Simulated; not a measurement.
## Notes on SiTe3

```xyz
8
Lattice="3.3911 5.8481 0.0000 3.3911 -5.8481 0.0000 2.4341 0.0000 -7.2799" Properties=species:S:1:pos:R:3 pbc="T T T"
Te    6.8377    0.0000   -5.4075
Te    2.3786    0.0000   -1.8724
Te    3.6691    1.8273   -5.6062
Te    5.5472    1.8273   -1.6736
Te    5.5472   -1.8273   -1.6736
Te    3.6691   -1.8273   -5.6062
Si    4.6794    0.0000   -4.8207
Si    4.5368    0.0000   -2.4591
```

The numbers come from plane-wave PAW DFT: PBE, no spin polarisation, 420 eV, 6×6×5 Γ-centred k points, fermi-dirac occupations (width 0.1 eV). Nothing was relaxed.

(1) Which element gives electrons and which takes them?

(2) What does the stress say?

(3) Is it stable against the elements?

(4) Is there a gap?

(5) Where is the largest force?

Origin: a known structure type with other elements, at an estimated volume, so it need not be a known compound. Caveats: atoms or cell far from equilibrium.

Results:

(1) Bader charges in e: Si +1.59, Te -0.53. In the mean Si gives up most and Te takes most.

(2) The pressure is 9.3 GPa (compression positive), so with the atoms held at these fractions the cell would first expand; the forces are large, so a full relaxation may end otherwise. The principal stresses 3.6, 12.1, 12.1 GPa differ, so its shape would change too.

(3) 0.74 eV an atom against the elements' usual phases (free molecules for gases, crystals otherwise, with no correction for O₂ or N₂), so at this geometry it isn't bound against them. Relaxing would lower it.

(4) It is a metal, with about 9.3 states/eV a cell as the mean within 0.25 eV of the Fermi level, mostly Te p (94 %).

(5) The largest is on Te3 (and as large on other atoms): 4.29 eV/Å, components (-1.96, 3.53, -1.45). It makes 179° with the line to a nearest neighbour, Si7 at 2.23 Å, pointing away from it.

Cost: the run behind this (8 atoms in its input) needed 3.2 min of wall time on one thread (processor not recorded). The program was a development build.
